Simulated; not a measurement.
A trial cell of LaPt2 went into the relaxation workflow.

A trial structure of LaPt2 was built thus: random cell by space group and Wyckoff sites (P-6m2, No. 187). Lengths were set from tabulated atomic sizes, so they are only a guess.

```cif
data_structure
_symmetry_space_group_name_H-M 'P-6m2'
_symmetry_Int_Tables_number 187
_cell_length_a 3.4520
_cell_length_b 3.4520
_cell_length_c 4.5479
_cell_angle_alpha 90.000
_cell_angle_beta 90.000
_cell_angle_gamma 120.000
_cell_volume 46.93
loop_
_atom_site_label
_atom_site_type_symbol
_atom_site_symmetry_multiplicity
_atom_site_Wyckoff_symbol
_atom_site_fract_x
_atom_site_fract_y
_atom_site_fract_z
_atom_site_occupancy
La1 La 1 e 0.66667 0.33333 0.00000 1
Pt1 Pt 2 g 0.00000 0.00000 0.60542 1
```

These are results of an electronic-structure code, DFT PBE, scalar-relativistic, plane waves, PAW, not measurements.

Input of a coarse relaxation:

```yaml
crystal:
  lattice:
    - [3.45198409, 0.0, 0.0]
    - [-1.72599205, 2.98950592, 0.0]
    - [0.0, 0.0, 4.54791713]
  atoms:
    - { symbol: La, position: [0.66666667, 0.33333333, 0.0] }
    - { symbol: Pt, position: [0.0, 0.0, 0.60541579] }
    - { symbol: Pt, position: [0.0, 0.0, 0.39458421] }
basis:
  ecutwfc: 420
kpoints:
  mp_grid: { grid: [6, 6, 4] }
hamiltonian:
  xc: pbe
scf:
  occupations: { method: gaussian, width: 0.1 }
  lower_state_search: "off"
output:
  forces: true
  stress: true
  eigenvalues: true
relax:
  adjacent_minimum: "off"
  f_tol: 0.04
  max_steps: 70
  cell: { stress_tol: 0.4 }
```

```bash
dft run input.yaml --threads 1 --pin off --max-ram 2560MiB --backend cpu --events-out ev --progress --plain --runs-dir out
```

Last lines of the log:

```
SCF iter   7: F=—  HF=-30843.099143 eV  |F-HF|=—  |Δ(HF+E_count)|=   5.92e-2  Δρ=1.50e-2  dr2=9.79e-2  ethr=8.03e-4  ⟨swp⟩=7.2  Hψ=1587  notcnv=0  defer=32
SCF iter   8: F=—  HF=-30843.076017 eV  |F-HF|=—  |Δ(HF+E_count)|=   2.31e-2  Δρ=4.58e-3  dr2=6.52e-3  ethr=2.08e-4  ⟨swp⟩=5.6  Hψ=1340  notcnv=0  defer=30
SCF iter   9: F=—  HF=-30843.076662 eV  |F-HF|=—  |Δ(HF+E_count)|=   6.45e-4  Δρ=1.23e-3  dr2=5.35e-4  ethr=1.39e-5  ⟨swp⟩=2.8  Hψ=1225  notcnv=0  defer=26
SCF iter  10: F=—  HF=-30843.076653 eV  |F-HF|=—  |Δ(HF+E_count)|=   9.31e-6  Δρ=5.13e-4  dr2=1.41e-4  ethr=1.14e-6  ⟨swp⟩=3.0  Hψ=1132  notcnv=0  defer=26
SCF iter  11: F=—  HF=-30843.076613 eV  |F-HF|=—  |Δ(HF+E_count)|=   3.95e-5  Δρ=8.95e-5  dr2=2.35e-6  ethr=3.01e-7  ⟨swp⟩=2.7  Hψ=1015  notcnv=0  defer=26
SCF iter  12: F=—  HF=-30843.076436 eV  |F-HF|=—  |Δ(HF+E_count)|=   1.78e-4  Δρ=2.53e-5  dr2=2.54e-7  ethr=4.99e-9  ⟨swp⟩=3.0  Hψ=1288  notcnv=0  defer=25
SCF iter  13: F=-30843.076436 eV  HF=-30843.076436 eV  |F-HF|=1.36e-8  |Δ(HF+E_count)|=   1.07e-8  Δρ=7.57e-6  dr2=3.02e-8  ethr=2.13e-10  ⟨swp⟩=18.5  Hψ=5582  notcnv=0
Error: refused after 13 iterations: one_centre_occupation = 2.32e0 (threshold 2.00e0); read on the Pt atom at site 2 (counted from 0), in its partial waves of l = 1. The loop had accepted its state. The figure is how many electrons the atom's PAW partial-wave expansion lays in one spin orbital insid
```

Task: What happened?

Result: The SCF loop converged, but the program refused the state. The PAW expansion on Pt put 2.32 electrons into one spin orbital, where the Pauli principle allows one. The run has most likely filled a ghost state of the dataset, or the PAW spheres overlap too strongly; at the start of this run the shortest distance is 0.96 Å. No property of the compound can be read from it.

Time: 8.5 s on 1 thread of Intel(R) Xeon(R) Platinum 8488C (Sapphire Rapids), with other jobs on the host, peak memory 0.37 GiB.
